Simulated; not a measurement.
# Zn2TeS: the cost of one run

Program: an electronic-structure code. Level of theory: reference: DFT, HSE06, plane waves, PAW. These are calculated values, not measurements.

5 further runs of the same task are left out: 1 for a known fault of the program, 4 that didn't finish.

## Step 1: The system as given

The structure is trigonal, space group P3m1 (No. 156). The conventional cell has a = 4.070 Å, b = 4.070 Å, c = 6.685 Å, α = 90.00°, β = 90.00°, γ = 120.00°. S (site symmetry 3m) has 4 Zn at 2.33 to 2.44 Å as nearest neighbours. Te (site symmetry 3m) has 4 Zn at 2.58 to 2.64 Å as nearest neighbours. Zn (site symmetry 3m) is surrounded by 1 S at 2.33 Å and 3 Te at 2.58 Å. Zn (site symmetry 3m) has 3 S at 2.44 Å and 1 Te at 2.64 Å as nearest neighbours.

Coordinates:

```cif
data_structure
_symmetry_space_group_name_H-M 'P 1'
_symmetry_Int_Tables_number 1
_cell_length_a 4.0696
_cell_length_b 4.0696
_cell_length_c 6.6852
_cell_angle_alpha 90.000
_cell_angle_beta 90.000
_cell_angle_gamma 120.000
_cell_volume 95.89
loop_
_atom_site_label
_atom_site_type_symbol
_atom_site_fract_x
_atom_site_fract_y
_atom_site_fract_z
_atom_site_occupancy
S1 S 0.66667 0.33333 0.00130 1
Te1 Te 0.33333 0.66667 0.49556 1
Zn1 Zn 0.66667 0.33333 0.65319 1
Zn2 Zn 0.33333 0.66667 0.09996 1
```

## Step 2: The reference run

Contents of input.yaml:

```yaml
crystal:
  lattice:
    - [4.0696257641, 0.0, 0.0]
    - [-2.034812882, 3.5243992956, 0.0]
    - [0.0, 0.0, 6.6852206726]
  atoms:
    - { symbol: S, position: [0.6666666667, 0.3333333333, 0.0012969091] }
    - { symbol: Te, position: [0.3333333333, 0.6666666667, 0.4955578789] }
    - { symbol: Zn, position: [0.6666666667, 0.3333333333, 0.6531871381] }
    - { symbol: Zn, position: [0.3333333333, 0.6666666667, 0.0999580739] }
kpoints:
  mp_grid: { grid: [6, 6, 2] }
hamiltonian:
  xc: hse06
scf:
  occupations: { method: fixed }
  n_extra_bands: 5
output:
  forces: true
  stress: true
  eigenvalues: true
  write_density: true
  write_potential: true
  elf: true
  volumetric_format: npy
```

Launch:

```sh
dft run input.yaml --threads 4 --pin off --max-ram 3686MiB --backend cpu --events-out ev --progress --plain --runs-dir out
```

Q: Estimate wall time and peak memory on 4 threads of Arm Neoverse V1, shared host.

About 35 s, with a peak of 1.8 GiB.
